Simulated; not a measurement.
# Polymorphs of Zr₂BeMo₃

All numbers below come from DFT PBE, scalar-relativistic, plane waves, PAW. Settings: cutoff 420 eV, Γ-centred meshes spaced at most about 0.3 Å⁻¹, and about 0.25 Å⁻¹ or finer for metals (2π included), Gaussian smearing. No spin polarisation.

Energies over the elements count from the elements' standard structures at the same level, with no fitted energy shifts.

These are static total energies at zero pressure. Only the structures computed here compete, so a lower one can exist.

Invented guesses were relaxed alike, and ends that match in structure were merged. ΔE counts from the first row. Coordination counts all near atoms (those within 1.25 times the shortest distance at each site; a plus sign parts nearer from farther groups; a slash parts the counts of unlike sites).

```csv
#,reached from,type and space group,atoms,Å³/atom,coordination,ΔE (meV/atom),gap on mesh (eV)
1,"a relaxed cell, shaken at random and relaxed again",Amm2 (No. 38),6,16.9,"Zr 14, Be 2+8, Mo 2+6/12/10+4",0,0.00
2,Zr2P3S type (P4mm),P4mm (No. 99),6,17.5,"Zr 5/4+5, Be 8+1, Mo 8+1/10",93,0.00
3,Zr2CuSb3 type (P-4m2),P-4m2 (No. 115),6,17.4,"Zr 13, Be 4, Mo 4/4+9",199,0.00
4,K2NaCl3 type (P-3m1),P-3m1 (No. 164),6,16.9,"Zr 6+6, Be 6, Mo 3/6+6",297,0.00
```

The lowest: Space group Amm2 (No. 38), orthorhombic, a = 4.451 Å, b = 3.286 Å, c = 13.860 Å. Around Zr on its first site lie 4 Mo at 2.78 Å, 2 Mo at 2.99 Å, 2 Be at 3.03 Å, 4 Zr at 3.14–3.29 Å and 2 Mo at 3.29 Å; Zr on its second site has 4 Be at 2.79 Å, 2 Mo at 2.82 Å, 4 Mo at 3.00–3.14 Å and 4 Zr at 3.14–3.29 Å; around Be lie 2 Mo at 2.49 Å, 4 Zr at 2.79 Å, 2 Mo at 2.97 Å and 2 Zr at 3.03 Å; Mo on its first site has 6 Mo at 2.69–2.77 Å, 2 Zr at 2.82 Å, 2 Be at 2.97 Å, 2 Mo at 3.29 Å and 2 Zr at 3.29 Å; around Mo on its second site lie 2 Be at 2.49 Å, 4 Mo at 2.77 Å, 4 Zr at 2.99–3.14 Å and 4 Mo at 3.14–3.29 Å; 1 more site not described. Its energy over the elements is +0.04 eV/atom. It can't be a ground state, since the elements alone are lower. An observed structure of this formula, if there is one, may be missing.

Space group Amm2 (No. 38). a = 4.451 Å, b = 3.286 Å, c = 13.860 Å, α = 90.00°, β = 90.00°, γ = 90.00°
| atom | site | symmetry | x | y | z |
| --- | --- | --- | --- | --- | --- |
| Zr | 2b | mm2 | 0.5000 | 0.5000 | 0.1720 |
| Zr | 2a | mm2 | 0.0000 | 0.5000 | 0.3320 |
| Be | 2b | mm2 | 0.5000 | 0.0000 | 0.3559 |
| Mo | 2a | mm2 | 0.0000 | 0.0000 | 0.4974 |
| Mo | 2b | mm2 | 0.5000 | 0.5000 | 0.4913 |
| Mo | 2a | mm2 | 0.0000 | 0.0000 | 0.1510 |

The second: Space group P4mm (No. 99), tetragonal, a = 3.702 Å, c = 7.651 Å. Zr on its first site is surrounded by 4 Mo at 2.74 Å, 1 Be at 2.98 Å, 4 Mo at 3.45 Å, 4 Zr at 3.48 Å and 4 Zr at 3.70 Å; Zr on its second site has 4 Be at 2.71 Å, 5 Mo at 3.07–3.09 Å, 4 Zr at 3.48 Å and 4 Zr at 3.70 Å; Be has 4 Mo at 2.55 Å, 4 Zr at 2.71 Å and 1 Zr at 2.98 Å; Mo on a site of symmetry 2mm is surrounded by 2 Be at 2.55 Å, 4 Mo at 2.62 Å, 2 Mo at 2.81 Å, 2 Zr at 3.07 Å and 2 Zr at 3.45 Å; 1 more site not described. Counting all near atoms, the first has Zr 14, Be 2+8, Mo 2+6/12/10+4 and the second has Zr 5/4+5, Be 8+1, Mo 8+1/10. Cells relaxed within their symmetry can be saddle points.

```xyz
6
Lattice="3.7020 0.0000 0.0000 0.0000 3.7020 0.0000 0.0000 0.0000 7.6508" Properties=species:S:1:pos:R:3 pbc="T T T"
Zr    1.8510    1.8510    2.7766
Zr    0.0000    0.0000    5.0669
Be    1.8510    1.8510    5.7596
Mo    1.8510    0.0000    7.5139
Mo    0.0000    1.8510    7.5139
Mo    0.0000    0.0000    1.9722
```

Some types were kept out of the candidates beforehand, so the set may lack a known form.
